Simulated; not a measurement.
Relaxing rhenium (A15)

All numbers below come from an electronic-structure code, DFT, revPBE, plane waves (420 eV) with PAW, scalar-relativistic. (PAW data from PBE, frozen cores regenerated.)

k-point mesh 5×5×5, Fermi-Dirac smearing 0.1 eV, no spin polarisation. Cell and atoms relax.

Starting structure:

```xyz
8
Lattice="4.9009 0.0000 0.0000 0.0000 4.9009 0.0000 0.0000 0.0000 4.9009" Properties=species:S:1:pos:R:3 pbc="T T T"
Re    0.0000    0.0000    0.0000
Re    2.4504    2.4504    2.4504
Re    1.2252    0.0000    2.4504
Re    3.6757    0.0000    2.4504
Re    2.4504    1.2252    0.0000
Re    2.4504    3.6757    0.0000
Re    0.0000    2.4504    1.2252
Re    0.0000    2.4504    3.6757
```

Problem. What cell does the relaxation end in?

Solution. Pm-3n with a = 4.965 Å; 15.30 Å³ per atom against 14.71 at the start (4.0 %).

Problem. How much energy does the relaxation gain?

Solution. 26.2 meV per atom.

Path of the relaxation (the plane waves are chosen anew near the end, which can shift the energy a little):

```
step  E − E(final) (meV/atom)  V (Å³/atom)  P (GPa)  max force (eV/Å)
   0                    26.23       14.714    14.75             0.000
   1                     1.50       15.404    -2.20             0.000
   2                     0.70       15.304     0.01             0.000
   3                     0.00       15.304     0.00             0.000
```

Time and hardware: the revPBE relaxation behind this (8 atoms in its input) took 8.6 s of wall time on 4 threads of Arm Neoverse V1, with a peak memory of 0.53 GiB. Launch command: `dft run input.yaml --threads 4 --pin off --max-ram 8192MiB --backend cpu --events-out ev --progress --plain --runs-dir out`. The host was shared, so the time is rough. The program was a development build.
